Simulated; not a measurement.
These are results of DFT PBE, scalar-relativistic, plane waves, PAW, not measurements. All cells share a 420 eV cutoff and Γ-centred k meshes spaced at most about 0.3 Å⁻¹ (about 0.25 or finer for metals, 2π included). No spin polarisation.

These are static total energies at zero pressure.

Two forms of Ba₂TeMo₂ were relaxed alike.

A.

```cif
data_structure
_symmetry_space_group_name_H-M 'I4/mmm'
_symmetry_Int_Tables_number 139
_cell_length_a 3.6385
_cell_length_b 3.6385
_cell_length_c 21.7676
_cell_angle_alpha 90.000
_cell_angle_beta 90.000
_cell_angle_gamma 90.000
_cell_volume 288.18
loop_
_atom_site_label
_atom_site_type_symbol
_atom_site_symmetry_multiplicity
_atom_site_Wyckoff_symbol
_atom_site_fract_x
_atom_site_fract_y
_atom_site_fract_z
_atom_site_occupancy
Ba1 Ba 4 e 0.50000 0.50000 0.10928 1
Te1 Te 2 a 0.00000 0.00000 0.00000 1
Mo1 Mo 4 e 0.00000 0.00000 0.23507 1
```

B.

```cif
data_structure
_symmetry_space_group_name_H-M 'P4/mbm'
_symmetry_Int_Tables_number 127
_cell_length_a 7.9921
_cell_length_b 7.9921
_cell_length_c 4.9380
_cell_angle_alpha 90.000
_cell_angle_beta 90.000
_cell_angle_gamma 90.000
_cell_volume 315.41
loop_
_atom_site_label
_atom_site_type_symbol
_atom_site_symmetry_multiplicity
_atom_site_Wyckoff_symbol
_atom_site_fract_x
_atom_site_fract_y
_atom_site_fract_z
_atom_site_occupancy
Ba1 Ba 4 h 0.19291 0.69291 0.50000 1
Te1 Te 2 a 0.00000 0.00000 0.00000 1
Mo1 Mo 4 g 0.40825 0.90825 0.00000 1
```

**Question.** Which would you expect to be lower, and how large is the difference?

**Answer.** A is lower, by 257 meV/atom. A has space group I4/mmm (No. 139), 28.8 Å³/atom and no gap on its mesh; B has space group P4/mbm (No. 127), 31.5 Å³/atom and no gap. Counting Ba or Mo atoms around Te (for each partner element, those within 1.25 times its shortest distance or 1.15 times the sum of covalent radii, where it is the nearest in units of that sum or under 1.3), A has Te 8 and B has Te 12. The denser one is the lower, and pressure would at first widen the difference. Even the lower one lies +0.06 eV/atom against the reference forms of the elements (uncorrected), so neither is stable at this level. In A, Ba is surrounded by 1 Mo at 3.39 Å, 4 Te at 3.50 Å, 4 Ba at 3.64 Å and 4 Mo at 3.76 Å; around Te lie 8 Ba at 3.50 Å and 4 Te at 3.64 Å; Mo has 4 Mo at 2.65 Å, 1 Ba at 3.39 Å, 4 Mo at 3.64 Å and 4 Ba at 3.76 Å. In B, around Ba lie 6 Mo at 3.45–3.47 Å, 4 Te at 3.81 Å, 4 Ba at 4.10 Å and 1 Ba at 4.36 Å; around Te lie 4 Mo at 3.34 Å and 8 Ba at 3.81 Å; Mo has 1 Mo at 2.07 Å, 2 Te at 3.34 Å and 6 Ba at 3.45–3.47 Å. Both come from invented guesses.

Spin–orbit coupling, which can matter for Te, is left out. Cells relaxed within their symmetry can be saddle points.
